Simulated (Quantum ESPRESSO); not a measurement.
# TePt (Pm-3m) in Quantum ESPRESSO: a series of runs

One crystal, TePt, is run at these levels: PBE+U; tasks: single point.

All numbers are computed with Quantum ESPRESSO 7.5; they aren't measurements. Logs are shortened: lines on timing, memory, paths and dates and some standing lists are left out, and cuts for length are marked.

**1. Starting point**

Symmetry: Pm-3m, No. 221, cubic system. Conventional cell: a = 3.559 Å, b = 3.559 Å, c = 3.559 Å, α = 90.00°, β = 90.00°, γ = 90.00°. Pt (site symmetry m-3m) is surrounded by 8 Te at 3.08 Å. Te (site symmetry m-3m) has 8 Pt at 3.08 Å as nearest neighbours.

Measurements of this composition are mostly on another form, of space group No. 166.

**2. Single point, PBE+U, collinear spin, zero start**

pw.in

```
&CONTROL
  calculation = 'scf'
  prefix = 'pwscf'
  outdir = './tmp'
  pseudo_dir = './pseudo'
  tprnfor = .true.
  tstress = .true.
  disk_io = 'nowf'
/
&SYSTEM
  ibrav = 0
  nat = 2
  ntyp = 2
  ecutwfc = 36
  ecutrho = 216
  nbnd = 17
  occupations = 'smearing'
  smearing = 'gaussian'
  degauss = 0.00367493
  nspin = 2
  starting_magnetization(1) = 0
  starting_magnetization(2) = 0
  tot_magnetization = 0
/
&ELECTRONS
  conv_thr = 8d-08
  electron_maxstep = 100
  mixing_beta = 0.7
  mixing_ndim = 20
/
ATOMIC_SPECIES
Pt   195.0840 Pt.GGA_PBE-JTH.UPF
Te   127.6000 Te.GGA_PBE-JTH.UPF
CELL_PARAMETERS angstrom
   3.5591902800    0.0000000000    0.0000000000
   0.0000000000    3.5591902800    0.0000000000
   0.0000000000    0.0000000000    3.5591902800
ATOMIC_POSITIONS crystal
Pt     0.0000000000    0.0000000000    0.0000000000
Te     0.5000000000    0.5000000000    0.5000000000
K_POINTS automatic
5 5 5 0 0 0
HUBBARD {ortho-atomic}
U Pt-5d 6.0
```

Potentials or basis: JTH 2.0 PBE.

Started as:

```
$ OMP_NUM_THREADS=1 mpirun -n 2 pw.x -nk 2 -in pw.in > pw.out
```

pw.out:

```text
This program is part of the open-source Quantum ESPRESSO suite
     for quantum simulation of materials; please cite
         "P. Giannozzi et al., J. Phys.:Condens. Matter 21 395502 (2009);
         "P. Giannozzi et al., J. Phys.:Condens. Matter 29 465901 (2017);
         "P. Giannozzi et al., J. Chem. Phys. 152 154105 (2020);
     in publications or presentations arising from this work. More details at

     file Pt.GGA_PBE-JTH.UPF: wavefunction(s)  6S 0S 6P 0P 5D 0D renormalized
     file Te.GGA_PBE-JTH.UPF: wavefunction(s)  0S 0P renormalized
     Message from routine setup:
     using ibrav=0 with symmetry is DISCOURAGED, use correct ibrav instead
[... 6 lines left out ...]
     --------------------
     sticks:   dense  smooth     PW     G-vecs:    dense   smooth      PW
     Sum         777     517    161                16279     8925    1503

     Using Slab Decomposition

     bravais-lattice index     =            0
     lattice parameter (alat)  =       6.7259  a.u.
     unit-cell volume          =     304.2638 (a.u.)^3
     number of atoms/cell      =            2
     number of atomic types    =            2
     number of electrons       =        16.00 (up:   8.00, down:   8.00)
     number of Kohn-Sham states=           17
     kinetic-energy cutoff     =      36.0000  Ry
     charge density cutoff     =     216.0000  Ry
     scf convergence threshold =      8.0E-08
     mixing beta               =       0.7000
     number of iterations used =           20  plain     mixing
     Exchange-correlation= SLA PW PBX PBC
                           (   1   4   3   4   0   0   0)
     Hubbard projectors: ortho-atomic
     Hubbard parameters of DFT+U (Dudarev formulation) in eV:
     U(Pt-5d) =  6.0000

     Internal variables: lda_plus_u =T, lda_plus_u_kind = 0

     Internal variables: orbital_resolved =F, hub_pot_fix =F, apply_U = F

     celldm(1)=   6.725895  celldm(2)=   0.000000  celldm(3)=   0.000000
     celldm(4)=   0.000000  celldm(5)=   0.000000  celldm(6)=   0.000000

     crystal axes: (cart. coord. in units of alat)
               a(1) = (   1.000000   0.000000   0.000000 )
               a(2) = (   0.000000   1.000000   0.000000 )
               a(3) = (   0.000000   0.000000   1.000000 )

     reciprocal axes: (cart. coord. in units 2 pi/alat)
               b(1) = (  1.000000  0.000000  0.000000 )
               b(2) = (  0.000000  1.000000  0.000000 )
               b(3) = (  0.000000  0.000000  1.000000 )

     PseudoPot. # 1 for Pt read from file:
     Pt.GGA_PBE-JTH.UPF
     Pseudo is Projector augmented-wave + core cor, Zval = 10.0
     Generated using ATOMPAW code
     Shape of augmentation charge: SINC**2
     Using radial grid of 1126 points,  6 beta functions with:
                l(1) =   0
                l(2) =   0
                l(3) =   1
                l(4) =   1
                l(5) =   2
                l(6) =   2
     Q(r) pseudized with 0 coefficients

     PseudoPot. # 2 for Te read from file:
     Te.GGA_PBE-JTH.UPF
     Pseudo is Projector augmented-wave + core cor, Zval =  6.0
     Generated using ATOMPAW code
     Shape of augmentation charge: SINC**2
     Using radial grid of 1093 points,  4 beta functions with:
                l(1) =   0
                l(2) =   0
                l(3) =   1
                l(4) =   1
     Q(r) pseudized with 0 coefficients

[... 136 lines left out ...]

     negative rho (up, down):  1.769E-03 1.753E-03
[... 28 lines left out ...]
     total magnetization       =     0.00 Bohr mag/cell
     absolute magnetization    =     0.01 Bohr mag/cell

     iteration #  4     ecut=    36.00 Ry     beta= 0.70
     Davidson diagonalization with overlap
     c_bands:  1 eigenvalues not converged
     c_bands:  1 eigenvalues not converged
     ethr =  3.63E-06,  avg # of iterations = 12.6

     negative rho (up, down):  1.584E-03 1.579E-03

     total energy              =   -1109.61386924 Ry
     estimated scf accuracy    <       0.00014272 Ry
[... 28 lines left out ...]
     iteration #  7     ecut=    36.00 Ry     beta= 0.70
     Davidson diagonalization with overlap
     ethr =  3.43E-09,  avg # of iterations =  5.8

     negative rho (up, down):  1.539E-03 1.539E-03

     Magnetic moment per site  (integrated on atomic sphere of radius R)
     atom   1 (R=0.357)  charge=  8.8297  magn= -0.0001
     atom   2 (R=0.357)  charge=  3.8559  magn=  0.0000

     End of self-consistent calculation

     =================== HUBBARD OCCUPATIONS ===================
     ------------------------ ATOM    1 ------------------------
     Tr[ns(  1)] (up, down, total) =   4.39355  4.39365  8.78720
     Atomic magnetic moment for atom   1 =  -0.00010
     SPIN  1
     eigenvalues:
       0.863  0.863  0.863  0.902  0.902
     eigenvectors (columns):
      -0.000 -0.000  0.000 -0.046 -0.999
      -0.220  0.224  0.950  0.000  0.000
      -0.650  0.692 -0.313  0.000  0.000
       0.000  0.000 -0.000  0.999 -0.046
       0.727  0.686  0.007 -0.000 -0.000
     occupation matrix ns (before diag.):
       0.902 -0.000 -0.000  0.000  0.000
      -0.000  0.863 -0.000  0.000  0.000
[... 6 lines left out ...]
     eigenvectors (columns):
      -0.000 -0.000  0.000  0.005  1.000
      -0.224  0.232  0.947 -0.000 -0.000
      -0.651  0.687 -0.322 -0.000 -0.000
       0.000  0.000 -0.000 -1.000  0.005
       0.725  0.689  0.003  0.000  0.000
     occupation matrix ns (before diag.):
       0.902 -0.000 -0.000  0.000  0.000
      -0.000  0.863 -0.000  0.000  0.000
      -0.000 -0.000  0.863  0.000  0.000
       0.000  0.000  0.000  0.902 -0.000
       0.000  0.000  0.000 -0.000  0.863

     Number of occupied Hubbard levels =    8.7872

 ------ SPIN UP ------------

          k = 0.0000 0.0000 0.0000 (  1141 PWs)   bands (ev):

    -2.6985   5.8832   5.8832   7.4954   7.4954   7.4954   9.8215   9.8215
     9.8215  11.1767  17.8906  17.8906  24.0314  24.0314  24.0314  25.8485
    27.6748
[... 51 lines left out ...]
     0.0613   4.6822   4.6822   5.4231   8.0649   8.0649   8.8809  10.9121
    10.9121  12.5633  14.1866  14.1866  16.6851  27.0172  27.0172  28.6311
    31.2123

 ------ SPIN DOWN ----------

          k = 0.0000 0.0000 0.0000 (  1141 PWs)   bands (ev):

    -2.6984   5.8830   5.8830   7.4947   7.4947   7.4947   9.8217   9.8217
     9.8217  11.1770  17.8906  17.8906  24.0317  24.0317  24.0317  25.8488
    27.6750
[... 51 lines left out ...]
     0.0614   4.6820   4.6820   5.4230   8.0646   8.0646   8.8808  10.9119
    10.9119  12.5635  14.1868  14.1868  16.6854  27.0173  27.0173  28.6313
    31.2127

     the spin up/dw Fermi energies are    10.8338   10.8338 ev

!    total energy              =   -1109.61393464 Ry
     total all-electron energy =     -1109.613935 Ry
     estimated scf accuracy    <       0.00000001 Ry
     smearing contrib. (-TS)   =      -0.00011126 Ry
     internal energy E=F+TS    =   -1109.61382338 Ry

     The total energy is F=E-TS. E is the sum of the following terms:
     one-electron contribution =      11.86294733 Ry
     hartree contribution      =       9.82675465 Ry
     xc contribution           =     -17.26481624 Ry
     ewald contribution        =     -71.67890433 Ry
     Hubbard energy            =       0.23418201 Ry
     one-center paw contrib.   =   -1042.59398681 Ry

     total magnetization       =    -0.00 Bohr mag/cell
     absolute magnetization    =     0.00 Bohr mag/cell

     convergence has been achieved in   7 iterations

     negative rho (up, down):  1.539E-03 1.539E-03

     Forces acting on atoms (cartesian axes, Ry/au):

     atom    1 type  1   force =     0.00000000    0.00000000    0.00000000
     atom    2 type  2   force =     0.00000000    0.00000000    0.00000000

     Total force =     0.000000     Total SCF correction =     0.000000

     Computing stress (Cartesian axis) and pressure

     negative rho (up, down):  1.539E-03 1.539E-03
          total   stress  (Ry/bohr**3)                   (kbar)     P=       32.09
   0.00021817   0.00000000   0.00000000           32.09        0.00        0.00
   0.00000000   0.00021817   0.00000000            0.00       32.09        0.00
   0.00000000   0.00000000   0.00021817            0.00        0.00       32.09

=------------------------------------------------------------------------------=
   JOB DONE.
=------------------------------------------------------------------------------=
```

Wall time 8.4 s (2 MPI ranks of Arm Neoverse V1, shared host); peak memory 0.22 GiB.

Results:

```yaml
Free_energy: -15097.0667 eV
Pressure: 3.2 GPa
Net_moment: 0.00 μB per cell
Absolute_moment: 0.00 μB per cell
Valence_electrons_inside_the_program's_atomic_spheres: Pt 8.83; Te 3.86
```

Eigenvalues of the final occupation matrices:
| site | spin | trace | eigenvalues |
| --- | --- | --- | --- |
| Pt 1 5d | 1 | 4.39 | 0.86 0.86 0.86 0.90 0.90 |
| Pt 1 5d | 2 | 4.39 | 0.86 0.86 0.86 0.90 0.90 |

Caveat: the cutoff is low for these files, which shifts pressure and relaxed volume; the total moment is fixed, so each spin has its own Fermi level; the U is typed as a test and isn't derived for this compound. Spin-orbit coupling is left out, which matters for the levels of Pt, Te.

[end of part 1 of 2]
